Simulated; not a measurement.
This run works on a generated trial structure, not on a known crystal.

Input and command of a plane-wave DFT calculation:

```yaml
crystal:
  lattice:
    - [-2.5705938042, 2.5705938042, 4.0632300189]
    - [2.5705938042, -2.5705938042, 4.0632300189]
    - [2.5705938042, 2.5705938042, -4.0632300189]
  atoms:
    - { symbol: Ge, position: [0.5, 0.0, 0.5] }
    - { symbol: Ge, position: [0.0, 0.5, 0.5] }
    - { symbol: Ge, position: [0.3308807413, 0.3308807413, 0.0] }
    - { symbol: Ge, position: [0.6691192587, 0.6691192587, 0.0] }
    - { symbol: As, position: [0.0, 0.0, 0.0] }
basis:
  ecutwfc: 420
kpoints:
  mp_grid: { grid: [10, 10, 10] }
hamiltonian:
  xc: pbe
scf:
  occupations: { method: gaussian, width: 0.1 }
output:
  forces: true
  stress: true
  eigenvalues: true
  write_density: true
  write_potential: true
  elf: true
  volumetric_format: npy
relax:
  adjacent_minimum: "off"
  f_tol: 0.01
  max_steps: 80
  cell: { stress_tol: 0.05 }
```

```bash
dft run input.yaml --threads 1 --pin off --max-ram 2560MiB --backend cpu --events-out ev --progress --plain --runs-dir out
```

Processor: Intel(R) Xeon(R) Platinum 8259CL CPU @ 2.50GHz (Skylake/Cascade Lake), 1 thread, on a host shared with other jobs.

Question: Estimate time, memory and problem size.

Answer: About 2.9 min, peak memory 0.7 GiB. It solves 43 bands at 102 k points (after reduction by symmetry) with about 2061 plane waves (on the last cell), in 39 SCF iterations over 7 ionic steps.
